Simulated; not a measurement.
These are results of DFT PBE, scalar-relativistic, plane waves, PAW, not measurements. All cells share a 420 eV cutoff and Γ-centred k meshes spaced at most about 0.3 Å⁻¹ (about 0.25 or finer for metals, 2π included). Collinear spin in cells that started with moments and kept them past the coarse steps, no spin elsewhere.

These are static total energies at zero pressure.

Compare these two cells of Mn3C, each relaxed at this level.

1. (site moments Mn -0.7 (×2), 2.2; C 0.2 μB)

```xyz
4
Lattice="0.0000 2.6661 2.6661 2.6661 0.0000 2.6661 2.6661 2.6661 0.0000" Properties=species:S:1:pos:R:3 pbc="T T T"
Mn    3.9991    3.9991    3.9991
Mn    1.3330    1.3330    1.3330
Mn    2.6661    2.6661    2.6661
C     0.0000    0.0000    0.0000
```

2. (site moments Mn 1.6 (×3); C -0.1 μB)

```xyz
4
Lattice="3.3866 0.0000 0.0000 0.0000 3.3866 0.0000 0.0000 0.0000 3.3866" Properties=species:S:1:pos:R:3 pbc="T T T"
Mn    0.0000    1.6933    1.6933
Mn    1.6933    0.0000    1.6933
Mn    1.6933    1.6933    0.0000
C     0.0000    0.0000    0.0000
```

Problem. Which form is favoured at zero pressure, and by what margin per atom?

Solution. Cell 1 is lower, by 35 meV/atom. Cell 1 has the BiF3 (D0_3) type, space group Fm-3m (No. 225), 9.5 Å³/atom and no gap on its mesh; cell 2 has the Cu3Au (L1_2) type, space group Pm-3m (No. 221), 9.7 Å³/atom and no gap. Counting Mn atoms around C (those within 1.25 times the shortest such distance or 1.15 times the sum of covalent radii; a plus sign parts nearer from farther groups), cell 1 has C 8+6 and cell 2 has C 12. Even the lower one lies +0.67 eV/atom against the reference forms of the elements (uncorrected), so neither is stable at this level. In cell 1, Mn on a site of symmetry -43m has 4 Mn at 2.31 Å, 4 C at 2.31 Å and 6 Mn at 2.67 Å; Mn on a site of symmetry m-3m is surrounded by 8 Mn at 2.31 Å and 6 C at 2.67 Å; C is surrounded by 8 Mn at 2.31 Å and 6 Mn at 2.67 Å. In cell 2, Mn has 4 C at 2.39 Å and 8 Mn at 2.39 Å; around C lie 12 Mn at 2.39 Å. Both come from invented guesses. A third cell relaxed alike, in Ama2, lies 0.36 eV/atom below the lower of the two.

The magnetic state reached may not be the lowest. Cells relaxed within their symmetry can be saddle points. Some candidate types were left out of the draw beforehand, so a known form may be missing.

Run times: 3 of the runs behind this (PBE cell relaxation; inputs of 4 to 8 atoms) took 86 s to 8.8 min of wall time each, on one thread of Intel Xeon at 2.7 GHz. Launch command: `dft run input.yaml --threads 1 --pin off --max-ram 2560MiB --backend cpu --events-out ev --progress --plain --runs-dir out`. The hosts were shared, and the program was a development build.
